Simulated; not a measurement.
**Is this Ca3GeO structure a true minimum?**

The cell was reached from a generator's guess, though it ends in a space group that the part of the Crystallography Open Database at hand lists for this formula.

The calculation used an electronic-structure code, DFT PBE, scalar-relativistic, plane waves, PAW. Cutoff 420 eV; k points 8×8×8 on the computed 5-atom cell (Γ-centred); Gaussian smearing, width 0.10 eV; no spin polarisation.

The cell below (5 atoms, space group Pm-3m (No. 221)) is relaxed within its symmetry.

```cif
data_structure
_symmetry_space_group_name_H-M 'P 1'
_symmetry_Int_Tables_number 1
_cell_length_a 4.7349
_cell_length_b 4.7349
_cell_length_c 4.7369
_cell_angle_alpha 90.000
_cell_angle_beta 90.000
_cell_angle_gamma 90.000
_cell_volume 106.20
loop_
_atom_site_label
_atom_site_type_symbol
_atom_site_fract_x
_atom_site_fract_y
_atom_site_fract_z
_atom_site_occupancy
Ca1 Ca 0.50000 0.00000 0.12165 1
Ca2 Ca 0.00000 0.50000 0.12165 1
Ca3 Ca 0.00000 0.00000 0.62164 1
Ge1 Ge 0.50000 0.50000 0.62164 1
O1 O 0.00000 0.00000 0.12161 1
```

For the test a repeat of it with 10 atoms (edges 4.73, 4.74, 9.47 Å) was strained at random (σ = 1.5 % a component), the atoms were moved at random (σ = 0.05 Å), and all was relaxed again on a coarse 6×6×4 mesh (in the run’s order of axes) with 0.20 eV smearing, with no symmetry imposed.

Question: Does it come back?

Answer: It returns, within 1 meV/atom of the unmoved cell on that mesh and with the same symmetry when read at 0.1 Å. No instability shows in this cell; modes of other wave vectors, which need another repeat, aren't tested.

Wall times, where recorded: PBE single point (10 atoms), 57 s; PBE cell relaxation (2 runs, 5 to 10 atoms), 56 s to 9.1 min each. They ran on one thread of Arm Neoverse V1. Launch command: `dft run input.yaml --threads 1 --pin off --max-ram 2560MiB --backend cpu --events-out ev --progress --plain --runs-dir out`. This isn't a like-for-like benchmark. The hosts were shared, and the program was a development build.
